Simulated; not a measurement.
Structure: a free-standing puckered monolayer of P, at its r2SCAN minimum. The sheet's in-plane cell has a = 4.627 Å, b = 3.292 Å (γ = 90.0°), and its outermost atoms lie 2.08 Å apart along the normal. P is surrounded by 3 P at 2.21–2.25 Å.

3 runs of a plane-wave code on this cell differ in the functional (and in the settings that go with it). Levels are in eV from each run's valence top; v1 is the last filled band, c1 the first empty one.

Run A, mean stress -1.5 N/m (compression positive):

| point | v4 | v3 | v2 | v1 | c1 | c2 |
| --- | --- | --- | --- | --- | --- | --- |
| Γ | -3.47 | -1.89 | -1.70 | -0.01 | 0.82 | 1.43 |
| X | -2.68 | -2.68 | -1.38 | -1.38 | 1.94 | 1.94 |
| S | -4.60 | -4.60 | -1.10 | -1.10 | 2.24 | 2.24 |
| Y | -2.74 | -2.74 | -1.99 | -1.99 | 1.09 | 1.09 |
| Y–Γ (0.90) | -3.66 | -2.09 | -1.69 | 0.00 | 0.85 | 1.69 |

Run B, mean stress -0.2 N/m (compression positive):

| point | v4 | v3 | v2 | v1 | c1 | c2 |
| --- | --- | --- | --- | --- | --- | --- |
| Γ | -3.76 | -2.03 | -1.78 | 0.00 | 1.59 | 2.32 |
| X | -2.91 | -2.91 | -1.48 | -1.48 | 2.87 | 2.87 |
| S | -4.93 | -4.93 | -1.22 | -1.22 | 3.12 | 3.12 |
| Y | -3.01 | -3.01 | -2.12 | -2.12 | 1.96 | 1.96 |
| Y–Γ (0.90) | -3.96 | -2.24 | -1.77 | 0.00 | 1.62 | 2.59 |

Run C, mean stress -0.4 N/m (compression positive):

| point | v4 | v3 | v2 | v1 | c1 | c2 |
| --- | --- | --- | --- | --- | --- | --- |
| Γ | -3.79 | -2.04 | -1.84 | 0.00 | 2.28 | 2.98 |
| X | -2.92 | -2.92 | -1.49 | -1.49 | 3.54 | 3.54 |
| S | -5.10 | -5.10 | -1.25 | -1.25 | 3.83 | 3.83 |
| Y | -3.07 | -3.07 | -2.18 | -2.18 | 2.63 | 2.63 |
| Y–Γ (0.90) | -3.99 | -2.24 | -1.83 | 0.00 | 2.31 | 3.25 |

Question: Match the runs to LDA, r2SCANh, PBE0.

Answer: A is LDA, B is r2SCANh, C is PBE0. In order of the gap: LDA 0.82, r2SCANh 1.59, PBE0 2.28 eV.

The calculation is spin-unpolarised, and the structure need not be a phase that has been made.

The stress of a hybrid is loosely converged in these runs.

Where an edge lies off the special points, it is a point of the mesh or the k point where a search put PBE's edge or least direct gap, reused for the other functionals, whose own edges may lie a little apart.

The meshes of the hybrids are coarse, so their gaps aren't converged to the digits shown.

Wall time of the runs with 4 atoms in the input: LDA single point, 3.8 s; PBE band structure, 4.2 s; PBE relaxation, 18 s; r2SCAN relaxation, 25 s; PBE0 single point, 2.8 min; r2SCANh single point, 3.8 min. They ran on 4 threads of Intel Xeon Platinum 8375C (Ice Lake). Launch command: `dft run input.yaml --threads 4 --pin off --max-ram 7372MiB --backend cpu --events-out ev --progress --plain --runs-dir out`. Each time covers all that its run computed. The hosts were shared, so the times are rough. The program was a development build.
